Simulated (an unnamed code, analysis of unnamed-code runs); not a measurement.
# Zero-phonon line of the N3V centre in diamond (PBE), part 2 of 3

How near does this set-up come to the measured zero-phonon line? Subject: N3V centre in diamond. Set-up: PBE, 64-site cell, PBE lattice, 520 eV, k: the zone centre alone. The model is a cell of 64 host atoms with 1 site emptied, N put on another atom's site, N put on another atom's site and N put on another atom's site. The excitation energy is a difference of total energies with one electron moved up within one spin channel. This set-up takes another basis size than the usual one.

unnamed code; PBE, 64-site cell, PBE lattice, 520 eV, k: the zone centre alone.

So far, integral of the absolute spin density (μB): step 2 (relaxation, charge 0) 1.16.

## 3. Ground state

Both spins' levels are needed to pick the two between which the electron moves, so the ground state is solved with empty bands.

This step: plane-wave PAW DFT, PBE; single point of a defect supercell.

The input, ground/input.yaml:

```yaml
crystal:
  lattice:
    - [7.14330841, 0.0, 0.0]
    - [0.0, 7.14330841, 0.0]
    - [0.0, 0.0, 7.14330841]
  atoms:
    - { symbol: C, position: [-0.000694572, -0.001085521, 0.249738327] }
    - { symbol: C, position: [-0.001103639, 0.249817445, -0.001545589] }
    - { symbol: C, position: [0.25021077, -0.001503161, -0.001546823] }
    - { symbol: "N", position: [0.240319649, 0.239917025, 0.237986049] }
    - { symbol: C, position: [0.12714218, 0.126744214, 0.369194524] }
    - { symbol: C, position: [0.125906487, 0.369349421, 0.125471005] }
    - { symbol: C, position: [0.369736912, 0.125508864, 0.125484982] }
    - { symbol: C, position: [0.0008966, 0.000494432, 0.74923568] }
    - { symbol: C, position: [0.003544991, 0.252664144, 0.497078547] }
    - { symbol: C, position: [0.253061778, 0.003155401, 0.497073104] }
    - { symbol: C, position: [0.25306658, 0.252656617, 0.746592556] }
    - { symbol: C, position: [0.125672107, 0.125263678, 0.872779459] }
    - { symbol: C, position: [0.127142958, 0.380532736, 0.623002911] }
    - { symbol: C, position: [0.380935202, 0.126751323, 0.622998606] }
    - { symbol: C, position: [0.375151448, 0.374756436, 0.875018788] }
    - { symbol: C, position: [0.002815127, 0.497185574, 0.252549891] }
    - { symbol: C, position: [0.000233487, 0.749186588, 0.00054893] }
    - { symbol: C, position: [0.250955575, 0.49776002, 0.001654936] }
    - { symbol: C, position: [0.250955927, 0.748080592, 0.251972113] }
    - { symbol: C, position: [0.125914078, 0.624261571, 0.380398126] }
    - { symbol: C, position: [0.124855737, 0.873399319, 0.125393281] }
    - { symbol: C, position: [0.375701535, 0.622921695, 0.126818993] }
    - { symbol: C, position: [0.375153456, 0.87472647, 0.374987061] }
    - { symbol: C, position: [-0.000682483, 0.499999788, 0.750824901] }
    - { symbol: C, position: [-0.00109787, 0.751288626, 0.499915279] }
    - { symbol: "N", position: [0.240322143, 0.511748291, 0.509817003] }
    - { symbol: C, position: [0.250218926, 0.751281938, 0.751234766] }
    - { symbol: C, position: [0.124847435, 0.624330954, 0.876333301] }
    - { symbol: C, position: [0.125670112, 0.876958108, 0.624470056] }
    - { symbol: C, position: [0.369739172, 0.624265394, 0.624228014] }
    - { symbol: C, position: [0.375016014, 0.87487408, 0.87487115] }
    - { symbol: C, position: [0.497586086, 0.002407885, 0.252565926] }
[... 8 lines left out ...]
    - { symbol: "N", position: [0.512152962, 0.239923942, 0.509829257] }
[... 14 lines left out ...]
    - { symbol: C, position: [0.497584428, 0.497192704, 0.74733223] }
    - { symbol: C, position: [0.498169787, 0.7480785, 0.499186126] }
    - { symbol: C, position: [0.748484911, 0.497760314, 0.499191668] }
    - { symbol: C, position: [0.749592248, 0.749190593, 0.749906009] }
    - { symbol: C, position: [0.624414888, 0.624017948, 0.873834736] }
    - { symbol: C, position: [0.624735407, 0.873399994, 0.625295695] }
    - { symbol: C, position: [0.873802214, 0.624336065, 0.625288813] }
    - { symbol: C, position: [0.875023973, 0.874618718, 0.875118388] }
basis:
  ecutwfc: 520
  xc_grid: 2
hamiltonian:
  xc: pbe
kpoints:
  mp_grid: { grid: [1, 1, 1] }
magnetization:
  spin_polarized: true
  initial_magnetization: 1
  spin_locking: { lock_magnetization: hard }
scf:
  occupations: { method: fermi_dirac, width: 0.01 }
  max_iter: 120
  n_extra_bands: 20
  lower_state_search: "off"
output:
  forces: true
  eigenvalues: true
  eigenstates: { localisation: true }
checkpoint:
  read: "../relax.run"
  write: "../ground.run"
  compress: false
  write_wavefunctions: true
  write_every: 100000
```

The run is started by

```
$ dft run input.yaml --threads 2 --pin off --max-ram 3768MiB --backend cpu --events-out ev --progress --plain --runs-dir out
```

Numbers of over 12 decimals in the logs are rounded to 6 here.

What it wrote:

```text
[...]
Warning: at least one further symmetry operation maps every atom of the structure, as the run holds it, onto an atom to within 1.74e-5 (fractional), and is not used: to satisfy it, and what else the atoms miss by up to 2.00e-5, twice [...]
Warning: the band count 148 (scf.n_extra_bands) hosts the net moment |M| = 1.0000 μB (N_el = 255) but caps the reachable moment at 2·n_bands − N_el = 41.0000 μB, below the 191 bands that the automatic rule leaves for it — a moment growing past the seed, or [...]
[...]
Crystal: 63 atoms, lattice volume = 364.501 Å³
Basis set: ecut = 520 eV, 9795 PW (Γ), exchange–correlation on 108×108×108 points (8 copies of the dense FFT grid, shifted against one another)
Bands: 148, of which v1, the nominal top of the filled ones, is band 128 counted from 1 (127 counted from 0)
Symmetry: 1 space group operations
[...]
k-points: 1
[...]
Fermi energy:    14.753918 (↑ 15.603798, ↓ 14.408124) eV
[...]
--- Forces (eV/Å), atoms counted from 1 ---
  atom   1  C     -0.00181214    -0.00502475     0.00235109
  atom   2  C      0.00118267    -0.00199376    -0.00123699
  [... 1 atom left out ...]
  atom   4  N     -0.01166439    -0.00867402    -0.00299650
  atom   5  C      0.00754146     0.00852069     0.00622291
  atom   6  C      0.00769271     0.00190151     0.00535524
  [... 6 atoms left out ...]
  atom  13  C      0.00841088    -0.00388891    -0.01009229
  atom  14  C     -0.00347982     0.00575054    -0.00839732
  [... 5 atoms left out ...]
  atom  20  C      0.00591147    -0.00434699    -0.00570699
  [... 5 atoms left out ...]
  atom  26  N     -0.01057173     0.00305248     0.01119843
  [... 3 atoms left out ...]
  atom  30  C      0.00588240    -0.00546369    -0.00642104
  [... 10 atoms left out ...]
  atom  41  N      0.00284218    -0.01152346     0.00906780
  [... 6 atoms left out ...]
  atom  48  C     -0.01073773    -0.01070327     0.01046943
  [... 15 atoms left out ...]
  max |Σ_I F_I| component: 2.55e-5 eV/Å
--- Band table (eV) ---
[...]
[key lines of the parts left out:]
SCF converged after 2 iterations
Magnetization: 1.0000 μB (128.0000 up, 127.0000 down)
Free energy (F): -16190.588000 eV
```

The job ended after 2.9 s (2 threads of AMD EPYC 9R14 (Zen 4), shared host; peak memory 0.73 GiB; 5.5 s of CPU time).

Numbers from this step:

| Property | Result |
| --- | --- |
| free energy | -16190.5880 eV |
| total moment | 1 μB |
| integral of the absolute spin density | 1.158 μB |
| spin contamination | 0.003567 |

From eigenstates.tsv, first k-point; energies on the run's zero. The participation number counts the atoms that a state is spread over, of 63; bands count from 0.

```tsv
spin	band	energy (eV)	occupation	participation	largest share on	share
down	121	10.625	1.00	10.0	N4	0.18
down	122	11.925	1.00	18.7	N41	0.17
down	123	11.925	1.00	18.7	N4	0.19
down	124	12.439	1.00	54.1	C48	0.05
down	125	13.402	1.00	14.3	N41	0.19
down	126	13.402	1.00	14.3	N4	0.23
down	127	15.407	0.00	4.1	C48	0.48
down	128	17.141	0.00	52.1	C5	0.03
down	129	17.252	0.00	53.5	C13	0.04
down	130	17.252	0.00	53.5	C5	0.03
down	131	17.449	0.00	53.9	C34	0.03
up	122	11.890	1.00	17.9	N41	0.18
up	123	11.890	1.00	17.9	N4	0.19
up	124	12.227	1.00	34.7	C48	0.12
up	125	13.364	1.00	15.0	N41	0.19
up	126	13.364	1.00	15.0	N4	0.22
up	127	14.100	1.00	5.6	C48	0.40
up	128	17.107	0.00	52.1	C5	0.03
up	129	17.244	0.00	53.9	C13	0.04
up	130	17.244	0.00	53.9	C5	0.03
up	131	17.440	0.00	54.1	C34	0.03
up	132	17.440	0.00	54.1	C17	0.03
```

Under PBE at the zone centre alone, the highest filled state is spin up, spread over 6 of 63 atoms, and the lowest empty one, 1.31 eV above it, is spin down, spread over 4 of 63 atoms.

The largest moments in the atoms' spheres: C48 0.31, C51 0.03, C49 0.03, C50 0.03, N26 0.02, N41 0.02 μB.

## 4. Excited state at the ground state's structure

One electron is moved to the upper level and held there by its overlap; at the ground state's structure the energy difference is the vertical absorption.

This step: plane-wave PAW DFT, PBE; single point of a defect supercell.

excited/input.yaml, as its differences from ground/input.yaml of step 3:

```diff
@@ -61,4 +61,9 @@
 scf:
-  occupations: { method: fermi_dirac, width: 0.01 }
-  max_iter: 120
+  occupations:
+    method: fermi_dirac
+    width: 0.01
+    excite:
+      from: { channel: down, k: 0, band: v2, track: overlap }
+      to: { channel: down, k: 0, band: v1, track: overlap }
+  max_iter: 150
   n_extra_bands: 20
@@ -67,7 +72,5 @@
   forces: true
-  eigenvalues: true
-  eigenstates: { localisation: true }
 checkpoint:
-  read: "../relax.run"
-  write: "../ground.run"
+  read: "../ground.run"
+  write: "../excited.run"
   compress: false
```

What it wrote:

```text
[...]
Crystal: 63 atoms, lattice volume = 364.501 Å³
Basis set: ecut = 520 eV, 9795 PW (Γ), exchange–correlation on 108×108×108 points (8 copies of the dense FFT grid, shifted against one another)
Bands: 148, of which v1, the nominal top of the filled ones, is band 128 counted from 1 (127 counted from 0)
Symmetry: 1 space group operations
[...]
k-points: 1
Excitation: hole v2 ↓ at k 0, (0, 0, 0); particle v1 ↓ at k 0, (0, 0, 0); 1.000000e0 electrons a cell; the bands as a deck names them, k counted from 0 among the points solved; in brackets its point in fractional reciprocal coordinates
[...]
SCF iter  15: F=-16188.373870 eV  HF=-16188.373870 eV  |F-HF|=3.76e-9  |Δ(HF+E_count)|=  3.13e-10  Δρ=6.88e-7 (↑6.12e-7 ↓6.88e-7)  dr2=6.08e-9  dr2_m=1.93e-10  M=1.000 μB ∫|m|=1.098 μB  ethr=1.47e-11  ⟨swp⟩=2.0  Hψ=889  notcnv=0
[...]
--- Forces (eV/Å), atoms counted from 1 ---
  atom   1  C     -0.42031309    -0.09143508    -0.06735594
  atom   2  C     -0.39988474    -0.21248516    -0.00886249
  [... 1 atom left out ...]
  atom   4  N     -0.91968806    -0.40738814     0.03068994
  atom   5  C      0.47487576     0.15925389     0.13924934
  atom   6  C      0.53019638     0.35979313     0.16887696
  [... 6 atoms left out ...]
  atom  13  C      0.47604305    -0.13887609    -0.16237382
  atom  14  C      0.40486844     0.03360508    -0.03742365
  [... 5 atoms left out ...]
  atom  20  C      0.52927653    -0.16938991    -0.36634122
  [... 5 atoms left out ...]
  atom  26  N     -0.91851482    -0.02980326     0.41169679
  [... 3 atoms left out ...]
  atom  30  C      0.88702753    -0.27006879    -0.33350803
  [... 10 atoms left out ...]
  atom  41  N     -0.39218642    -0.31496696     0.31474492
  [... 6 atoms left out ...]
  atom  48  C     -0.77814794    -0.23796027     0.24022138
  [... 15 atoms left out ...]
  max |Σ_I F_I| component: 2.77e-5 eV/Å
--- Band table (eV) ---
[...]
[key lines of the parts left out:]
Converged-ψ floor refinement (derivative, response, wavefunction or occupation consumer): ⟨swp⟩=2.0  Hψ=779  notcnv=0
SCF converged after 15 iterations
Magnetization: 1.0000 μB (128.0000 up, 127.0000 down)
Free energy (F): -16188.373870 eV
Fermi energy:    16.344551 (↑ 16.344962, ↓ 15.210073) eV  (of the remaining states, beside the excitation)
```

Run time: 7.9 s. Hardware: 2 threads; peak memory 0.74 GiB; 15 s of CPU time.

In the SCF lines HF is the Harris–Foulkes energy and dr2 the Hartree energy of the density residual, in eV; the loop may stop once dr2 is under the threshold and the program's other checks hold. Hψ counts applications of the Hamiltonian.

Read from the output:

```yaml
free_energy: -16188.3739 eV
total_moment: 1 μB
integral_of_the_absolute_spin_density: 1.098 μB
spin_contamination: 9.58e-4
```

Between step 3 and this run (other occupations) the value for the integral of the absolute spin density moves from 1.16 μB to 1.10 μB (-5 %).

## 5. Relaxation in the excited state

The zero-phonon line joins two minima, so the atoms are relaxed with the electron held in the upper level.

This step: plane-wave PAW DFT, PBE; Delta-SCF with one electron moved between two levels, relaxation of all atoms.

excited_relax/input.yaml, as its differences from excited/input.yaml of step 4:

```diff
@@ -74,3 +74,3 @@
   read: "../ground.run"
-  write: "../excited.run"
+  write: "../excited_relax.run"
   compress: false
@@ -78 +78,5 @@
   write_every: 100000
+relax:
+  f_tol: 0.02
+  max_steps: 50
+  escape_saddle: false
```

What it wrote:

```text
[...]
Crystal: 63 atoms, lattice volume = 364.501 Å³
Basis set: ecut = 520 eV, 9795 PW (Γ), exchange–correlation on 108×108×108 points (8 copies of the dense FFT grid, shifted against one another)
Bands: 148, of which v1, the nominal top of the filled ones, is band 128 counted from 1 (127 counted from 0)
Symmetry: 1 space group operations
[...]
k-points: 1
[...]
SCF iter  15: F=-16188.373870 eV  HF=-16188.373870 eV  |F-HF|=3.77e-9  |Δ(HF+E_count)|=  2.71e-10  Δρ=6.88e-7 (↑6.14e-7 ↓6.88e-7)  dr2=6.10e-9  dr2_m=1.93e-10  M=1.000 μB ∫|m|=1.098 μB  ethr=1.48e-11  ⟨swp⟩=2.0  Hψ=889  notcnv=0
[...]
SCF 1 converged in 15 iterations: F = -16188.373870 eV  dr2 = 6.10e-9
[...]
relax step   1: F+E_penalty+E_count = -16188.37387011 eV  Δ(F+E_penalty+E_count) = +0.000e0 eV  max|allowed force component| = 1.466e0 eV/Å  Δτ_max = 0.0000 Å  (15 SCF iters, accepted)
[...]
--- Relaxed structure (4 steps of the walk, 4 accepted, 0 SCFs on fresh bases) ---
  F+E_penalty+E_count = -16188.55442262 eV   max|allowed force component| = 1.129e-2 eV/Å
  atoms:
    - { symbol: C, position: [-0.001701, -0.001424, 0.249895] }
    - { symbol: C, position: [-0.001765, 0.249805, -0.001479] }
    [... 1 atom left out ...]
    - { symbol: N, position: [0.236530, 0.237522, 0.237759] }
    - { symbol: C, position: [0.127445, 0.126511, 0.370010] }
    - { symbol: C, position: [0.127285, 0.370274, 0.126367] }
    [... 6 atoms left out ...]
    - { symbol: C, position: [0.127448, 0.379721, 0.623223] }
    - { symbol: C, position: [0.381514, 0.126113, 0.623624] }
    [... 5 atoms left out ...]
    - { symbol: C, position: [0.127292, 0.623363, 0.379453] }
    [... 5 atoms left out ...]
    - { symbol: N, position: [0.236530, 0.511983, 0.512226] }
    [... 3 atoms left out ...]
    - { symbol: C, position: [0.372044, 0.622498, 0.622474] }
    [... 10 atoms left out ...]
    - { symbol: N, position: [0.510902, 0.238299, 0.511449] }
    [... 6 atoms left out ...]
    - { symbol: C, position: [0.509337, 0.510088, 0.239657] }
    [... 15 atoms left out ...]
[key lines of the parts left out:]
SCF converged after 8 iterations
Magnetization: 1.0000 μB (128.0000 up, 127.0000 down)
Free energy (F): -16188.554423 eV
```

It took 23 s on 2 threads; peak memory 0.81 GiB.

The steps of the relaxation:

```tsv
step	energy less that of the first step (eV)	largest force component (eV/Å)
1	0.0000	1.4659
2	-0.1503	0.4127
3	-0.1794	0.0758
4	-0.1806	0.0113
```

The atoms that moved most (Å):

```tsv
atom	dx	dy	dz	length
C48	-0.026	-0.018	0.018	0.037
C22	0.032	0.000	0.000	0.032
N26	-0.027	0.002	0.017	0.032
N4	-0.027	-0.017	-0.002	0.032
C52	0.005	-0.002	-0.028	0.029
C37	0.005	0.028	0.002	0.029
C30	0.016	-0.013	-0.013	0.024
C7	0.016	0.013	0.013	0.024
```

Neighbours of the ideal centre at the end:

```tsv
atom	distance (Å)
C48	1.669
N41	1.687
N26	1.702
N4	1.704
C30	2.500
C7	2.503
C13	2.504
C22	2.506
C5	2.506
C20	2.506
C6	2.507
C52	2.509
C37	2.510
C14	2.513
C45	2.517
C36	2.518
```

Numbers from this step:

- free energy: -16188.5544 eV
- total moment: 1 μB
- integral of the absolute spin density: 1.101 μB
- spin contamination: 9.45e-4

The relaxation ends 2.9 meV an atom lower, with a largest force component of 0.011 eV/Å.

(Continued in part 3 of 3.)

[Logs are printed without paths, hosts, clocks, repeated set-up lines and the standing remarks that a program may print on its own settings, such as how far it seeks lower states.]

[Hosts, paths, dates, database ids (printed as entryN), source tags and the programs' standing remarks are cut or masked in the printed files.]

[For some hosts the program warned that the k-mesh of the response run may be too coarse for force constants and the static dielectric constant; such warnings are not shown here.]
